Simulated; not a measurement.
**What relativity does to Cu3Pt**

```
CELL_PARAMETERS angstrom
3.72697 0.00000 0.00000
0.00000 3.72697 0.00000
0.00000 0.00000 3.72697
ATOMIC_POSITIONS crystal
Cu 0.00000 0.50000 0.50000
Cu 0.50000 0.00000 0.50000
Cu 0.50000 0.50000 0.00000
Pt 0.00000 0.00000 0.00000
```

The cell comes from a relaxation on PAW files under the same functional, begun from a database entry that needn't be the ground state.

All-electron LAPW under PBE, with a Γ-centred 10×10×10 k mesh, Fermi–Dirac smearing of 0.05 eV, no spin polarisation. The basis error target is 0.5 meV/atom. The same cell is solved at each level of relativity (Schrödinger's equation, the scalar-relativistic one, Dirac's), and each level may then relax the cell.

The elements are taken as Cu fcc, Pt fcc, each relaxed on PAW files under the same functional and computed by the same method as the compound; zero-point and thermal terms are left out. Formation energies keep the scalar-relativistic cells of compound and elements, so at the other levels neither side is at rest.

| level | P at the cell (GPa) | gap (eV) | ΔE(formation) at the fixed cells (eV/atom) | relaxed V (Å³/atom) |
| --- | --- | --- | --- | --- |
| scalar-relativistic | -0.02 | 0.00 | ? | 12.94 |
| non-relativistic | 12.23 | 0.00 | -0.126 | 13.98 |
| with spin–orbit coupling | -0.23 | 0.00 | -0.124 | – |

(1) Give the missing entry: row "scalar-relativistic", column "ΔE(formation) at the fixed cells (eV/atom)".

(2) Does scalar relativity shrink or swell this crystal?

(3) How do the Löwdin populations move when relativity is switched off?

Answers

(1) -0.136.

(2) It shrinks it by 7.4 % in volume against the non-relativistic cell.

(3) Cu 3d 9.77 → 9.81, Pt 6s 1.05 → 0.90, Pt 5d 9.25 → 9.42 electrons an atom. The projections hold only the shells that the free atoms fill, so charge of other character is partly counted to these shells and partly left out.

Run times: 5 timed runs behind this (inputs of 4 atoms) needed 31 s to 4.4 min of wall time each (median 32 s), on 2 threads of Intel Xeon 6975P-C (Granite Rapids). Launch command: `dft run input.yaml --threads 2 --pin off --max-ram 6144MiB --backend cpu --events-out ev --progress --plain --runs-dir out`. The hosts were shared, and the program was a development build.
